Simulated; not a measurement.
# YPt3 in the AuCu3-type structure

Computed with an electronic-structure code (plane waves, PAW, 420 eV cutoff): PBE, scalar-relativistic, no spin polarisation, 3×3×6 k-mesh, Gaussian smearing of 0.05 eV. The datasets are the program's generated set soft_2.

```yaml
crystal:
  lattice:
    - [8.24765, 0.00000, 0.00000]
    - [0.00000, 8.24765, 0.00000]
    - [0.00000, 0.00000, 4.12382]
  atoms:
    - { symbol: Y, position: [0.00000, 0.00000, 0.00000] }
    - { symbol: Pt, position: [0.00000, 0.25000, 0.50000] }
    - { symbol: Pt, position: [0.25000, 0.25000, 0.00000] }
    - { symbol: Pt, position: [0.25000, 0.00000, 0.50000] }
    - { symbol: Y, position: [0.00000, 0.50000, 0.00000] }
    - { symbol: Pt, position: [0.00000, 0.75000, 0.50000] }
    - { symbol: Pt, position: [0.25000, 0.75000, 0.00000] }
    - { symbol: Pt, position: [0.25000, 0.50000, 0.50000] }
    - { symbol: Y, position: [0.50000, 0.00000, 0.00000] }
    - { symbol: Pt, position: [0.50000, 0.25000, 0.50000] }
    - { symbol: Pt, position: [0.75000, 0.25000, 0.00000] }
    - { symbol: Pt, position: [0.75000, 0.00000, 0.50000] }
    - { symbol: Y, position: [0.50000, 0.50000, 0.00000] }
    - { symbol: Pt, position: [0.50000, 0.75000, 0.50000] }
    - { symbol: Pt, position: [0.75000, 0.75000, 0.00000] }
    - { symbol: Pt, position: [0.75000, 0.50000, 0.50000] }
```

The compound is reported in the structure type of the start.

The cell above (space group Pm-3m at a tolerance of 0.05 Å) comes from a relaxation within its symmetry on a finer mesh. All atoms were then moved at random (spread 0.15 Å) and the cell was relaxed without symmetry.

Q: Is the structure a local minimum under this test?

A: It returns: the energy ends within 0.1 meV/atom of the undisturbed cell and space group Pm-3m is found again (tolerance 0.05 Å). The test covers only distortions that fit this cell.

Scalar-relativistic only: spin–orbit splittings of the heavy atoms' levels are missing. The k-mesh is coarse, so small energy differences aren't converged.

Wall-clock times with 16 atoms in the input, where recorded: PBE single point, 19 s; PBE cell relaxation, 9.2 min. They ran on 2 threads of Arm Neoverse V1. Launch command: `dft run input.yaml --threads 2 --pin off --max-ram 2662MiB --backend cpu --events-out ev --progress --plain --runs-dir out`. The times give a sense of scale, and aren't a controlled comparison. The hosts were shared, and the program was a development build.
